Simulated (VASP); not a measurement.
# Sb: restarted molecular dynamics, 2 variants

Sb, I4/mcm (no. 140), 8 atoms in the cell. PBE, molecular dynamics; PAW potentials Sb (PBE set).

| Restart from | Temperature at the end (K) | The same without a restart (K) | Potential energy at the end (eV/atom) | The same without a restart (eV/atom) | Electronic steps in the first step after the restart |
|---|---|---|---|---|---|
| CONTCAR with velocities, WAVECAR read | 1694.0 | 1694.0 | -3.81295 | -3.81294 | 4 |
| CONTCAR with velocities, no WAVECAR | 1694.0 | 1694.0 | -3.81294 | -3.81294 | 15 |

Limits: 240 fs of 8 atoms are too short for converged averages; the cell is only 4.1 Å across, so each atom moves in step with near copies of itself.

## Input of the first row

INCAR.step1:
```
SYSTEM = Sb
  GGA = PE
  PREC = Normal
  ENCUT = 200
  EDIFF = 1E-6
  NELMIN = 4
  NELM = 60
  ALGO = Fast
  LREAL = Auto
  LASPH = .TRUE.
  ISMEAR = -1
  SIGMA = 0.05
  ISYM = 0
  LWAVE = .TRUE.
  LCHARG = .FALSE.
  IBRION = 0
  NSW = 30
  POTIM = 4.0
  TEBEG = 1000
  ISIF = 2
  RANDOM_SEED = 513030 0 0
  MDALGO = 4
  NHC_NCHAINS = 3
  NHC_PERIOD = 30
  KPAR = 2
```

INCAR.step2, as INCAR.step1 but for:
```
- LWAVE = .TRUE.
+ LWAVE = .FALSE.
```

KPOINTS:
```
k-points
0
Gamma
  2 2 3
```

POSCAR.step1:
```
Sb
1.0
    8.0600212886      0.0000000000      0.0000000000
    0.0000000000      8.0600212886      0.0000000000
    0.0000000000      0.0000000000      4.0509734076
Sb
8
Direct
    0.1512630600      0.6512630600      0.5000000000
    0.8487369400      0.6512630600      0.0000000000
    0.8487369400      0.3487369400      0.5000000000
    0.1512630600      0.3487369400      0.0000000000
    0.6512630600      0.1512630600      0.0000000000
    0.3487369400      0.1512630600      0.5000000000
    0.3487369400      0.8487369400      0.0000000000
    0.6512630600      0.8487369400      0.5000000000
```

Commands (each step's output is kept before the next begins):
```
cat potpaw_PBE.64/Sb/POTCAR > POTCAR
cp INCAR.step1 INCAR
cp POSCAR.step1 POSCAR
mpirun -np 2 vasp_std > vasp.out
cp CONTCAR POSCAR
cp INCAR.step2 INCAR
mpirun -np 2 vasp_std > vasp.out
```

Changes of the last row against the first:
```
(step 1)
- LWAVE = True
+ LWAVE = False
```

VASP 6.6.1 took 187 s on 2 cores (AMD EPYC 7R13 (Zen 3)), a shared host.
